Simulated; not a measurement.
**TlI: the band gap up the ladder of functionals**

The task here is to estimate one member of a computed series from the others.

Code: an electronic-structure code. PAW datasets, plane waves. Calculated at 0 K for a non-magnetic cell.

**The cell**

The cell was relaxed beforehand with r2SCAN.

Space group Pm-3m (No. 221), cubic; a = 4.244 Å in the conventional setting, 38.22 Å³ an atom. Around Tl lie 8 I at 3.68 Å; around I lie 8 Tl at 3.68 Å.

Coordinates:

```cif
data_structure
_symmetry_space_group_name_H-M 'Pm-3m'
_symmetry_Int_Tables_number 221
_cell_length_a 4.2441
_cell_length_b 4.2441
_cell_length_c 4.2441
_cell_angle_alpha 90.000
_cell_angle_beta 90.000
_cell_angle_gamma 90.000
_cell_volume 76.45
loop_
_atom_site_label
_atom_site_type_symbol
_atom_site_symmetry_multiplicity
_atom_site_Wyckoff_symbol
_atom_site_fract_x
_atom_site_fract_y
_atom_site_fract_z
_atom_site_occupancy
Tl1 Tl 1 a 0.00000 0.00000 0.00000 1
I1 I 1 b 0.50000 0.50000 0.50000 1
```

The first run:

Contents of input.yaml:

```yaml
crystal:
  lattice:
    - [4.2441406693, 0.0, 0.0]
    - [0.0, 4.2441406693, 0.0]
    - [0.0, 0.0, 4.2441406693]
  atoms:
    - { symbol: Tl, position: [0.0, 0.0, 0.0] }
    - { symbol: I, position: [0.5, 0.5, 0.5] }
kpoints:
  mp_grid: { grid: [6, 6, 6] }
  band_path:
    path:
      - [[0.0, 0.0, 0.0], [-1.024917912376e-50, 0.5, 3.403392042877e-35], [0.5, 0.5, -7.184938757185e-35], [0.0, 0.0, 0.0], [0.5, 0.5, 0.5], [-1.024917912376e-50, 0.5, 3.403392042877e-35]]
      - [[0.5, 0.5, 0.5], [0.5, 0.5, -7.184938757185e-35]]
    npoints: 10
hamiltonian:
  xc: pbe
scf:
  occupations: { method: fermi_dirac, width: 0.02 }
  n_extra_bands: 4
output:
  forces: true
  stress: true
  eigenvalues: true
  write_density: true
  write_potential: true
  elf: true
  volumetric_format: npy
```

Command:

```sh
> dft run input.yaml --threads 2 --pin off --max-ram 2211MiB --backend cpu --events-out ev --progress --plain --runs-dir out
```

Among the steps run: PBE band path; r2SCAN; Single point with HSE06; PBE+SOC at the same geometry; Single point with PBE0; Single point with LDA; Quasiparticle levels, G0W0@PBE; G0W0 on PBE; DDH-PBE0 at the same geometry; HSE06+SOC; Hartree-Fock; Single point with r2SCAN0.

One table of the session follows, with a row left open; its other results are not shown here.

```
                     level  gap (eV)
                       PBE      1.73
                    r2SCAN      2.07
                     HSE06      2.37
                   PBE+SOC      0.89
                      PBE0      3.01
                       LDA      1.57
G0W0@PBE (228 empty bands)      2.57
G0W0@PBE (566 empty bands)      2.71
                  DDH-PBE0         ?
                 HSE06+SOC      1.45
              Hartree-Fock      7.16
                   r2SCAN0      3.25
```

Q: Estimate the row for DDH-PBE0 from the others.

**Answer.** gap (eV): 2.47. In the column «gap (eV)» it lies between HSE06 (2.37) and G0W0@PBE (228 empty bands) (2.57).

Meshes: PBE 6×6×6, r2SCAN 6×6×6, HSE06 4×4×4, PBE+SOC 6×6×6, PBE0 4×4×4, LDA 6×6×6, DDH-PBE0 4×4×4, HSE06+SOC 4×4×4, Hartree-Fock 4×4×4, r2SCAN0 4×4×4

Against G0W0@PBE, PBE is short by 0.98 eV, at 64 % of it, and r2SCAN 76 %. PBE0 lies 0.64 eV above HSE06, which differs from it by screening the long-range exchange. Hartree-Fock lies above G0W0@PBE by 4.5 eV. G0W0 values are finite-basis, finite-mesh values.

To keep in mind: Warnings in the runs' records: stress scf threshold loose, stress exchange threshold loose.

Timing: 12 timed runs behind this (inputs of 2 atoms) took 6 s to 11 min of wall time each (median 2 min), on 2 threads of Intel Xeon at 2.5 GHz (Skylake/Cascade Lake). Of these: LDA single point, 6 s; PBE band structure, 8.7 s; r2SCAN single point, 12 s; r2SCAN0 single point, 1.8 min; HSE06 single point, 2.9 min; PBE0 single point, 3 min. Each time covers all that its run computed. The hosts were shared, so the times are rough. The program was a development build.
